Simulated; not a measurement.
Input

```yaml
crystal:
  lattice:
    - [3.4182237723, 0.0, 0.0]
    - [-1.7091118861, 2.9602686226, 0.0]
    - [0.0, 0.0, 5.6098952011]
  atoms:
    - { symbol: Er, position: [0.3333333333, 0.6666666667, 0.25], spin: 2.414, spin_axis: [0, 0, 1] }
    - { symbol: Er, position: [0.6666666667, 0.3333333333, 0.75], spin: -2.414, spin_axis: [0, 0, 1] }
hamiltonian:
  xc: lda
  pseudopotentials:
    kind: paw_fr
    paw:
      Er: "pseudopotentials/Er.paw"
basis:
  ecutwfc: 420
  fft_grid_basis: typed
kpoints:
  mp_grid: { grid: [11, 11, 6], shift: [0, 0, 0] }
magnetization:
  noncollinear: true
  spin_orbit: true
scf:
  occupations: { method: fermi_dirac, width: 0.05 }
```

Output

```
Warning: the record states the generating functional pbe (its physics header spells it `PBE`), which answers neither for hamiltonian.xc's functional nor for the lda family's — results may be inconsistent (PPs are generated against a specific XC)
band count auto-derived: 60 (N_el = 44.0; filled up to band 44; 54 by the electrons, moments and atoms)
Engine: dft, x86_64-unknown-linux-gnu
Pseudopotentials: kind: paw_fr
Pseudopotential: Er, paw_fr, valence charge 22, recommended cutoff 420 eV (normal) 
Functional definition: SPW92
  exchange = slater_x
  correlation = pw_c
Crystal: 2 atoms, lattice volume = 56.766 Å³
Basis set: ecut = 420 eV, 1099 PW (Γ)
Bands: 60, of which v1, the nominal top of the filled ones, is band 44 counted from 1 (43 counted from 0)
Symmetry: 12 space group operations + 12 with time reversal
Magnetic group: BNS 194.266 (UNI 1496), of the structure as read, at distance tolerance 3.8e-5 Å
k-points: 104 of 726
Projection manifold: j_resolved (fully-relativistic pseudo-atomic orbitals)
Non-local potential: Er, projectors of the file, l = 0: 3, l = 1: 4, l = 2: 4, l = 3: 6
PAW form: soft (Blöchl's): semilocal exchange-correlation on the pseudo side does not see the compensation charge
PAW frozen core: Er, regenerated for the run's functional, and the local potential with it (the file was generated under x = pbe(κ = 0.804, μ = 0.2195149727645171), c = pbe(β = 0.06672455060314922))
PAW one-centre angular grid: Er, 590 points (default); XC on 64 Gauss nodes
Initial density: superposition of atomic densities (chi_scale 0.1, normalization cell)
Starting moments: Σ|m| = 4.828 μB on 2 of 2 sites
Initial wavefunctions: pseudopotential atomic-orbital guess
Functional: x = slater, c = lda
SCF iter   1: F=—  HF=-23752.546555 eV  |F-HF|=—  |Δ(HF+E_count)|=         —  Δρ=1.21e-1  dr2=3.76e-1  dr2_m=2.00e0  ethr=3.10e-3  |M|=2.01e-16 ∫|m|=4.66e0 μB  |m|>n=0.0e0 m-floor=6.1e-3 τ_xc=1.5e-33  β_m=0.30  ⟨swp⟩=7.3  Hψ=30619  notcnv=0  defer=11
Mixer restart at iter 1: flushing history
spin=Noncollinear: Kerker preconditioning applied to the charge; magnetization (m_x, m_y, m_z) channels mix plain (no charge-response kernel on spin).
SCF iter   2: F=—  HF=-23752.447410 eV  |F-HF|=—  |Δ(HF+E_count)|=   9.91e-2  Δρ=9.10e-2  dr2=1.20e-1  dr2_m=1.12e0  ethr=8.55e-4  |M|=5.78e-16 ∫|m|=4.68e0 μB  |m|>n=0.0e0 m-floor=3.5e-4 τ_xc=3.0e-19  β_m=0.65  ⟨swp⟩=3.0  Hψ=13475  notcnv=0  defer=236
SCF iter   3: F=—  HF=-23754.321452 eV  |F-HF|=—  |Δ(HF+E_count)|=    1.87e0  Δρ=3.49e-2  dr2=5.30e-1  dr2_m=6.03e-3  ethr=2.73e-4  |M|=5.82e-16 ∫|m|=4.75e0 μB  |m|>n=0.0e0 m-floor=3.5e-4 τ_xc=2.9e-19  β_m=0.48  ⟨swp⟩=5.7  Hψ=20260  notcnv=0  defer=236
SCF iter   4: F=—  HF=-23752.577085 eV  |F-HF|=—  |Δ(HF+E_count)|=    1.74e0  Δρ=4.00e-3  dr2=3.95e-3  dr2_m=2.44e-3  ethr=2.73e-4  |M|=1.11e-16 ∫|m|=4.71e0 μB  |m|>n=0.0e0 m-floor=3.5e-4 τ_xc=2.3e-19  β_m=0.74  ⟨swp⟩=4.7  Hψ=19383  notcnv=0  defer=108
...
SCF iter  17: F=-23752.567737 eV  HF=-23752.567737 eV  |F-HF|=2.06e-8  |Δ(HF+E_count)|=   6.45e-9  Δρ=8.74e-6  dr2=3.04e-8  dr2_m=8.04e-9  ethr=1.84e-10  |M|=6.02e-16 ∫|m|=4.63e0 μB  |m|>n=0.0e0 m-floor=3.5e-4 τ_xc=2.8e-19  ⟨swp⟩=3.6  Hψ=16057  notcnv=0
SCF 1 converged in 17 iterations: F = -23752.567737 eV  dr2 = 3.04e-8
SCF converged after 17 iterations
Magnetization: |M| = 0.0000 μB,  M = (-0.0000, -0.0000, -0.0000) μB
Absolute magnetization: 4.6765 μB (∫|m|, with the PAW one-centre terms)
  site 0: m = (-0.0000, -0.0000, +2.2841) μB, |m| = 2.2841 μB  (R = 1.41 Å)
  site 1: m = (+0.0000, +0.0000, -2.2841) μB, |m| = 2.2841 μB  (R = 1.41 Å)
Free energy (F): -23752.567737 eV
Harris-Foulkes:  -23752.567737 eV  (|F-HF|=2.06e-8)
Internal energy: -23752.391071 eV  (E = F + TS)
E sigma→0 (E₀):  -23752.479404 eV
Entropy (-TS):   -0.176666 eV (-88.333 meV/atom)
Fermi energy:    13.557235 eV
--- Per-component energies (eV) ---
  E_band       = 82.607707
  E_kinetic    = 759.802502
  E_local      = -8811.465565  (includes V_loc(G=0)·N_el)
  E_nonlocal   = 1367.769689
  E_hartree    = 3755.181495
  E_xc         = -386.988302
  E_vxc        = -455.383263  (∫ρ·V_xc dr)
  E_paw        = -13841.617737  (= ΣΔE_a)
  E_vpaw       = -288.457560  (= ΣTr[D̂ρ^β])
  E_aug_tail   = -0.000001  (compensation charges beyond the density's cutoff)
  E_ewald      = -6598.829435
  E_core_change = 3.756282  (= ΣΔE_core)
  E_smearing   = -0.176666  (= −TS)
  E_closure    = 0.000000  (closes the sum)
  Σ components = -23752.567737   (vs F -23752.567737, Δ=0.00e0)
--- Band table (eV; the first three rows and the last of 104) ---
  k-point 0: bands = ["-35.5605", "-35.5605", "-34.6450", "-34.6450", "-13.4693", "-13.4693", "-13.0472", "-13.0472", "-8.1194", "-8.1194", "-7.8497", "-7.8497", "-7.3594", "-7.3594", "-7.1758", "-7.1758", "8.2353", "8.2353", "10.8659", "10.8659", "11.0724", "11.0724", "11.2729", "11.2729", "11.4256", "11.4256", "11.5803", "11.5803", "11.6398", "11.6398", "11.7703", "11.7703", "11.9545", "11.9545", "12.7701", "12.7701", "12.9854", "12.9854", "13.3251", "13.3251", "13.4067", "13.4067", "13.5784", "13.5784", "13.6477", "13.6477", "13.7067", "13.7067", "15.0261", "15.0261", "16.0719", "16.0719", "16.1576", "16.1576", "16.3172", "16.3172", "16.7985", "16.7985", "17.0790", "17.0790"]
  k-point 1: bands = ["-35.5602", "-35.5602", "-34.6454", "-34.6454", "-13.4601", "-13.4601", "-13.0555", "-13.0555", "-8.0793", "-8.0793", "-7.8483", "-7.8483", "-7.4106", "-7.4106", "-7.1774", "-7.1774", "8.4501", "8.4501", "10.8666", "10.8666", "11.0732", "11.0732", "11.2611", "11.2611", "11.2833", "11.2833", "11.5792", "11.5792", "11.6398", "11.6398", "11.7705", "11.7705", "11.9512", "11.9512", "12.7682", "12.7682", "12.9886", "12.9886", "13.3103", "13.3103", "13.4065", "13.4065", "13.5827", "13.5827", "13.6471", "13.6471", "13.7099", "13.7099", "14.8850", "14.8850", "15.9646", "15.9646", "16.0024", "16.0024", "16.2325", "16.2325", "16.6550", "16.6550", "16.9092", "16.9092"]
  k-point 2: bands = ["-35.5597", "-35.5597", "-34.6461", "-34.6461", "-13.4404", "-13.4404", "-13.0735", "-13.0735", "-7.9728", "-7.9728", "-7.8454", "-7.8454", "-7.5392", "-7.5392", "-7.1807", "-7.1807", "9.0492", "9.0492", "10.7312", "10.7312", "10.8777", "10.8777", "11.0750", "11.0750", "11.2727", "11.2727", "11.5681", "11.5681", "11.6399", "11.6399", "11.7717", "11.7717", "11.9487", "11.9487", "12.7684", "12.7684", "12.9952", "12.9952", "13.2775", "13.2775", "13.4069", "13.4069", "13.5904", "13.5904", "13.6483", "13.6483", "13.7160", "13.7160", "14.7926", "14.7926", "15.5123", "15.5123", "15.9408", "15.9408", "16.1521", "16.1521", "16.3552", "16.3552", "16.5719", "16.5719"]
  k-point 103: bands = ["-35.5086", "-35.5086", "-34.5921", "-34.5921", "-13.6272", "-13.6272", "-13.2406", "-13.2406", "-8.3841", "-8.3841", "-8.1394", "-8.1394", "-7.6748", "-7.6748", "-7.6069", "-7.6069", "10.8820", "10.8820", "11.0724", "11.0724", "11.2348", "11.2348", "11.5688", "11.5688", "11.6329", "11.6329", "11.7250", "11.7250", "11.9368", "11.9368", "12.7182", "12.7182", "12.7219", "12.7219", "13.0494", "13.0494", "13.1770", "13.1770", "13.3398", "13.3398", "13.3726", "13.3726", "13.5925", "13.5925", "13.6284", "13.6284", "13.6669", "13.6669", "13.9749", "13.9749", "14.2376", "14.2376", "14.4937", "14.4937", "14.8953", "14.8953", "17.2472", "17.2472", "17.4395", "17.4395"]
```

The f occupation was not exhaustively searched.

Time and hardware: the run behind this (2 atoms in its input) needed 37 s of wall time on 4 threads (processor not recorded). The program was a development build.
